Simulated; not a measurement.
Input

```yaml
crystal:
  lattice:
    - [-2.0985560866, 2.0985560866, 2.0985560866]
    - [2.0985560866, -2.0985560866, 2.0985560866]
    - [2.0985560866, 2.0985560866, -2.0985560866]
  atoms:
    - { symbol: Na, position: [0.0, 0.0, 0.0] }
hamiltonian:
  xc: pbe0
  pseudopotentials:
    kind: paw
    paw:
      Na: "pseudopotentials/Na.paw"
basis:
  ecutwfc: 420
  fft_grid_basis: typed
kpoints:
  mp_grid: { grid: [6, 6, 6], shift: [0, 0, 0] }
magnetization:
  spin_polarized: false
scf:
  occupations: { method: fermi_dirac, width: 0.1 }
```

and its output:

```
Engine: dft, x86_64-unknown-linux-gnu
Pseudopotentials: kind: paw
Pseudopotential: Na, paw, valence charge 9, recommended cutoff 420 eV (normal) 
Functional definition: PBE0
  parameter a = 0.25
  parameter kappa = 0.804
  parameter beta = 0.06672455060314922
  exchange = (1 - a)*pbe_x(kappa = kappa, mu = beta*pi^2/3) + a*exact_x
  correlation = pbe_c(beta = beta)
Crystal: 1 atoms, lattice volume = 36.968 Å³
Basis set: ecut = 420 eV, 683 PW (Γ)
Bands: 9, of which v1, the nominal top of the filled ones, is band 5 counted from 1 (4 counted from 0)
Symmetry: 48 space group operations
Space group: Im-3m (ITA 229), of the structure as read, at distance tolerance 3.3e-5 Å
k-points: 16 of 216
Non-local potential: Na, projectors of the file, l = 0: 3, l = 1: 2, l = 2: 1
PAW form: soft (Blöchl's): semilocal exchange-correlation on the pseudo side does not see the compensation charge
PAW frozen core: Na, regenerated for the run's functional, and the local potential with it (the file was generated under x = pbe(κ = 0.804, μ = 0.2195149727645171), c = pbe(β = 0.06672455060314922))
PAW one-centre angular grid: Na, 110 points (default); XC on 64 Gauss nodes
Initial density: superposition of atomic densities (neutral atoms: chi_scale 0, normalization atom), corrected by the library's trained network
Initial wavefunctions: pseudopotential atomic-orbital guess
Functional: x = pbe(κ = 0.804, μ = 0.2195149727645171), c = pbe(β = 0.06672455060314922), warm-up for x = 0.75 pbe(κ = 0.804, μ = 0.2195149727645171) + 0.25 exact, c = pbe(β = 0.06672455060314922)
SCF iter   1: F=—  HF=-1486.403574 eV  |F-HF|=—  |Δ(HF+E_count)|=         —  Δρ=3.34e-4  dr2=2.69e-5  ethr=1.77e-3  ⟨swp⟩=9.0  Hψ=742  notcnv=0
SCF iter   2: F=—  HF=-1486.403692 eV  |F-HF|=—  |Δ(HF+E_count)|=   1.18e-4  Δρ=1.20e-4  dr2=5.16e-6  ethr=2.99e-7  ⟨swp⟩=3.2  Hψ=310  notcnv=0  defer=1
iter 3 solved again at ethr=2.91e-9 eV; its pass at ethr=5.74e-8 eV (dr2=2.62e-7 eV) is discarded
SCF iter   3: F=—  HF=-1486.403718 eV  |F-HF|=—  |Δ(HF+E_count)|=   2.62e-5  Δρ=3.48e-5  dr2=2.43e-7  ethr=2.91e-9  ⟨swp⟩=2.0  Hψ=466  notcnv=0
SCF iter   4: F=—  HF=-1486.403719 eV  |F-HF|=—  |Δ(HF+E_count)|=   2.92e-7  Δρ=3.08e-6  dr2=1.39e-9  ethr=2.70e-9  ⟨swp⟩=3.0  Hψ=294  notcnv=0
SCF iter   5: F=-1486.403719 eV  HF=-1486.403719 eV  |F-HF|=1.49e-10  |Δ(HF+E_count)|=  6.27e-10  Δρ=7.83e-7  dr2=1.06e-10  ethr=1.55e-11  ⟨swp⟩=3.0  Hψ=294  notcnv=0
SCF 1 converged in 5 iterations: F = -1486.403719 eV  dr2 = 1.06e-10
Initial density: handed on by an earlier stage of this run
Initial wavefunctions: those handed on with the density
Functional: x = 0.75 pbe(κ = 0.804, μ = 0.2195149727645171) + 0.25 exact, c = pbe(β = 0.06672455060314922)
Frozen-core exchange: fock
iter 1 solved again at ethr=4.58e-5 eV; its pass at ethr=1.00e-1 eV (dr2=4.12e-3 eV) is discarded
SCF iter   1: F=—  HF=-1486.641733 eV  |F-HF|=—  |Δ(HF+E_count)|=         —  Δρ=4.79e-3  dr2=4.17e-3  ethr=4.58e-5  ⟨swp⟩=3.6  Hψ=651  notcnv=0
SCF iter   2: F=—  HF=-1486.638717 eV  |F-HF|=—  |Δ(HF+E_count)|=   3.02e-3  Δρ=7.54e-4  dr2=2.27e-4  ethr=4.44e-5  ⟨swp⟩=3.0  Hψ=281  notcnv=0
SCF iter   3: F=—  HF=-1486.638678 eV  |F-HF|=—  |Δ(HF+E_count)|=   3.93e-5  Δρ=1.74e-4  dr2=1.07e-4  ethr=1.31e-6  ⟨swp⟩=3.0  Hψ=271  notcnv=0
SCF iter   4: F=—  HF=-1486.639716 eV  |F-HF|=—  |Δ(HF+E_count)|=   1.04e-3  Δρ=4.66e-4  dr2=3.68e-5  ethr=5.42e-8  ⟨swp⟩=4.0  Hψ=421  notcnv=0
SCF iter   5: F=-1486.639687 eV  HF=-1486.639687 eV  |F-HF|=6.35e-9  |Δ(HF+E_count)|=   2.89e-5  Δρ=4.94e-6  dr2=8.20e-7  ethr=5.42e-8  ⟨swp⟩=3.5  Hψ=304  notcnv=0
SCF 2 stopped early in 5 iterations: F = -1486.639687 eV  dr2 = 8.20e-7
hybrid outer 1: dexx = +1.017e-3 eV, tail = 7.55e-6 eV
Frozen-core exchange: fock
SCF iter   1: F=—  HF=-1486.639593 eV  |F-HF|=—  |Δ(HF+E_count)|=         —  Δρ=2.93e-5  dr2=7.85e-7  ethr=4.20e-7  ⟨swp⟩=4.1  Hψ=363  notcnv=0
iter 2 solved again at ethr=2.34e-11 eV; its pass at ethr=1.54e-9 eV (dr2=2.11e-9 eV) is discarded
SCF iter   2: F=—  HF=-1486.639593 eV  |F-HF|=—  |Δ(HF+E_count)|=   6.43e-8  Δρ=4.05e-6  dr2=6.59e-7  ethr=2.34e-11  ⟨swp⟩=2.4  Hψ=560  notcnv=0  defer=4
SCF iter   3: F=-1486.639618 eV  HF=-1486.639618 eV  |F-HF|=3.14e-8  |Δ(HF+E_count)|=   2.45e-5  Δρ=1.11e-5  dr2=2.34e-8  ethr=2.33e-11  ⟨swp⟩=4.1  Hψ=377  notcnv=0
SCF 3 converged in 3 iterations: F = -1486.639618 eV  dr2 = 2.34e-8
hybrid outer 2: dexx = +3.819e-8 eV, tail = 7.54e-8 eV, Δε = 3.22e-3 eV (about 7.18e-4 eV left of the loop's levels)
hybrid SCF converged: 2 outer / 8 inner (+5 warm-up), last move |dexx| = 3.82e-8 eV, tail = 7.54e-8 eV
Stability not checked: this state was not tested for a lower state beside it, because the functional holds exact exchange (a hybrid, or Hartree-Fock), whose exchange loop this test does not read (fock_operator; see scf.lower_state_search)
Free energy (F): -1486.639618 eV
Frozen-core exchange: fock
Harris-Foulkes:  -1486.639618 eV  (|F-HF|=3.14e-8)
Internal energy: -1486.609099 eV  (E = F + TS)
E sigma→0 (E₀):  -1486.624359 eV
Entropy (-TS):   -0.030518 eV (-30.518 meV/atom)
Fermi energy:    1.813645 eV
--- Per-component energies (eV) ---
  E_band       = -271.766009
  E_kinetic    = 120.562492
  E_local      = -1444.137217  (includes V_loc(G=0)·N_el)
  E_nonlocal   = 115.285111
  E_hartree    = 529.057145
  E_xc         = -29.513910
  E_vxc        = -37.902630  (∫ρ·V_xc dr)
  E_exx        = -46.191665  (= α·E_x^exact, valence–valence)
  E_paw        = -225.969198  (= ΣΔE_a)
  E_vpaw       = 8.700911  (= ΣTr[D̂ρ^β])
  E_aug_tail   = -0.000031  (compensation charges beyond the density's cutoff)
  E_ewald      = -505.668805
  E_core_change = -0.033023  (= ΣΔE_core)
  E_smearing   = -0.030518  (= −TS)
  E_closure    = 0.000000  (closes the sum)
  Σ components = -1486.639618   (vs F -1486.639618, Δ=0.00e0)
--- Band table (eV; the first three rows and the last of 16) ---
  k-point 0: bands = ["-56.3558", "-26.5031", "-26.5031", "-26.5031", "-2.5591", "14.4572", "14.4572"]
  k-point 1: bands = ["-56.3553", "-26.5117", "-26.5059", "-26.5030", "-1.9573", "10.7112", "12.7152"]
  k-point 2: bands = ["-56.3543", "-26.5287", "-26.5113", "-26.5027", "-0.1292", "6.6719", "11.3170"]
  k-point 15: bands = ["-56.3524", "-26.5270", "-26.5270", "-26.5270", "7.0176", "7.0176", "7.4686"]
  guard bands above this table: 2 of the run's 9 bands. The solve was not asked for them (output.publish_guard_bands: true or output.eigenvalues: true publishes all)
```

The run behind this needed 1.9 s of wall time on 4 threads (processor not recorded). The program was a development build.
